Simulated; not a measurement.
The system is TiTe.

```xyz
2
Lattice="0.0000 3.0501 3.0501 3.0501 0.0000 3.0501 3.0501 3.0501 0.0000" Properties=species:S:1:pos:R:3 pbc="T T T"
Ti    3.0501    3.0501    3.0501
Te    0.0000    0.0000    0.0000
```

The cell comes from a database or a generator and needn't be the stable form of this composition.

- Program: an electronic-structure code
- Task: relaxation of cell and atoms
- Functional: PBE
- Potentials or basis: built-in PAW
- Cutoff: 420 eV (not typed: the program's choice for these potentials)
- k mesh: 8 × 8 × 8
- Occupations: fermi-dirac, width 0.05 eV
- Spin: no spin polarisation

At the start: volume 28.37 Å³/atom.

How do energy, volume and symmetry change on relaxing?

It ends after 6 steps and the volume is 22.57 Å³/atom (-20.5 %); space group Fm-3m (No. 225, to 0.05 Å).

Step by step:
```csv
step,energy change (eV),largest force (eV/Å),volume (Å³)
1,0.0000,0.0000,56.75
2,-0.4146,0.0000,48.85
3,-0.4574,0.0000,43.17
4,-0.4794,0.0000,45.42
5,-0.4798,0.0000,45.14
6,-0.4783,0.0000,45.14
```

Final structure:
```
CELL_PARAMETERS angstrom
0.00000 2.82596 2.82596
2.82596 0.00000 2.82596
2.82596 2.82596 0.00000
ATOMIC_POSITIONS crystal
Ti 0.50000 0.50000 0.50000
Te 0.00000 0.00000 0.00000
```

Caveat: the volume moved by over 15 %; the plane-wave basis is chosen anew once the cell has moved, so the energies of steps on either side of that aren't comparable.

The PBE cell relaxation behind this (2 atoms in its input) took 6.6 s (wall time) on 2 threads of AMD EPYC 7R43 (Zen 3), with a peak memory of 0.42 GiB. Command: `dft run input.yaml --threads 2 --pin off --max-ram 5632MiB --backend cpu --events-out ev --progress --plain --runs-dir out`. The host was shared, and the program was a development build.
